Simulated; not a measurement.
## Al5As: computed properties

Computed with an electronic-structure code, DFT PBE, scalar-relativistic, plane waves, PAW.

Cutoff 420 eV; k points 8×8×4 on the computed 12-atom cell (Γ-centred); Gaussian smearing, width 0.10 eV; no spin polarisation.

The structure is relaxed at this level of theory with its symmetry kept, and needn't be the ground state of this composition.

```
Al As
1.0
     4.03444    0.00000    0.00000
     0.00000    3.99703    0.00000
     0.00000    0.00000   14.36952
Al As
10 2
Direct
  0.50000 0.00000 0.68213
  0.00000 0.50000 0.88840
  0.00000 0.50000 0.13513
  0.50000 0.00000 0.11732
  0.00000 0.00000 0.55482
  0.00000 0.50000 0.40990
  0.50000 0.50000 0.54368
  0.50000 0.00000 0.40527
  0.00000 0.00000 0.26994
  0.50000 0.50000 0.26071
  0.50000 0.50000 0.78939
  0.00000 0.00000 0.99729
```

Task: Formation energy from the elements' standard states (uncorrected)?

Result: -0.023 eV/atom.

Task: Kohn–Sham band gap?

Result: none (metal).

Task: Density of states at the Fermi level?

Result: 4.7 states/eV per cell.

Task: Orbital (Löwdin) character within 0.5 eV of the Fermi level?

Result: Al 3p 55 %, Al 3s 29 %, As 4p 9 %, unprojected 5 %.

Task: Bulk modulus?

Result: 67 GPa.

Task: Its pressure derivative?

Result: 4.6.

The cell was found from a proposed guess, not taken from experiment. Löwdin shares on free-atom orbitals overweight diffuse shells.

Wall times with 12 atoms in the input, where recorded: PBE single point, 7.2 min; PBE cell relaxation (2 runs), 3.8 to 16 min each. They ran on one thread of Intel Xeon at 2.5 GHz (Skylake/Cascade Lake). The times give a sense of scale, and aren't a controlled comparison. The hosts were shared, and the program was a development build.
